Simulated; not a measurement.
MoSe2 built on the 3R-MoS2 prototype, relaxed with r2SCAN+rVV10, was run under altered settings. All numbers are computed, without spin polarisation but where a row says otherwise.

```xyz
3
Lattice="1.6542 0.9550 6.5331 -1.6542 0.9550 6.5331 0.0000 -1.9101 6.5331" Properties=species:S:1:pos:R:3 pbc="T T T"
Mo    0.0000    0.0000   -0.0004
Se    0.0000    0.0000    8.1892
Se    0.0000    0.0000    4.8775
```

The base run's other keys:
```yaml
kpoints:
  mp_grid: { grid: [4, 4, 4] }
hamiltonian:
  xc: hse06
scf:
  occupations: { method: fixed }
  n_extra_bands: 4
```

It takes 23 iterations with 1239 plane waves at 420 eV and 13 k points, and leaves a mean stress of -2.14 GPa. The gap over this mesh is 1.656 eV.

Outcomes, with energy and stress as changes against the base:
```tsv
setting	outcome	ΔF (meV/atom)	Δ mean stress (GPa)	gap on the mesh (eV)	iterations
PBE hybrid, exx coeff 0.75, omega 0.1 1/Å	converged	–	-8.9	3.699	39
PBE hybrid, exx coeff 0.5, omega 0.1 1/Å	converged	–	-4.7	2.786	29
PBE hybrid, exx coeff 0.5, omega 0.5 1/Å	converged	–	-1.6	1.533	26
PBE hybrid, exx coeff 0.2, omega 0.2078 1/Å	converged	–	+0.9	1.555	19
scf.max_iter: 3	not converged	–	–	–	3
```
A dash marks a value that wasn't obtained or can't be compared. Stress is positive in compression.

- PBE hybrid, exx coeff 0.75, omega 0.1 1/Å. That is 75 % exact exchange, screened with ω = 0.1 1/Å, against HSE06's 25 % screened at 0.208 1/Å. The mean stress moves by -8.9 GPa and the gap on the mesh by +2.044 eV (to 3.699). Totals of different functionals aren't comparable. The program warns that on this mesh the truncation of the exchange isn't bounded, so part of the change can be an error of the mesh.
- PBE hybrid, exx coeff 0.5, omega 0.1 1/Å. That is 50 % exact exchange, screened with ω = 0.1 1/Å, against HSE06's 25 % screened at 0.208 1/Å. The mean stress moves by -4.7 GPa and the gap on the mesh by +1.131 eV (to 2.786). Totals of different functionals aren't comparable. The program warns that on this mesh the truncation of the exchange isn't bounded, so part of the change can be an error of the mesh.
- PBE hybrid, exx coeff 0.5, omega 0.5 1/Å. That is 50 % exact exchange, screened with ω = 0.5 1/Å, against HSE06's 25 % screened at 0.208 1/Å. The mean stress moves by -1.6 GPa and the gap on the mesh by -0.123 eV (to 1.533). Totals of different functionals aren't comparable.
- PBE hybrid, exx coeff 0.2, omega 0.2078 1/Å. That is 20 % exact exchange, screened with ω = 0.2078 1/Å, against HSE06's 25 % screened at 0.208 1/Å. The mean stress moves by +0.9 GPa and the gap on the mesh by -0.101 eV (to 1.555). Totals of different functionals aren't comparable.
- scf.max_iter: 3. The calculation stopped without meeting its thresholds. It stopped after 3 iterations; the base needs 23. Nothing that it printed is a property of the solid. Error: did not converge after 3 iterations: dr2 = 1.21e-2 (threshold 1.00e-7), under the density mixer `msr1`, which `scf.mixing.algorithm: auto` chose by the deck's other keys (type `scf.mixing.algorithm: msr1` to keep it); this SCF is the semilocal warm-up of a hybrid solve, ahead of its exchange loop […]

Spin-orbit coupling is left out.

The program warns that its thresholds are loose for a hybrid's stress.

Run times: 6 timed runs behind this (inputs of 3 atoms; 1 unconverged or failed) lasted 3.1 to 56 s of wall time each (median 44 s), on 4 threads (processor not recorded). Of these: HSE06 single point, 45 s. Launch command: `dft run input.yaml --threads 4 --pin off --max-ram 3686MiB --backend cpu --events-out ev --progress --plain --runs-dir out`. The program was a development build.
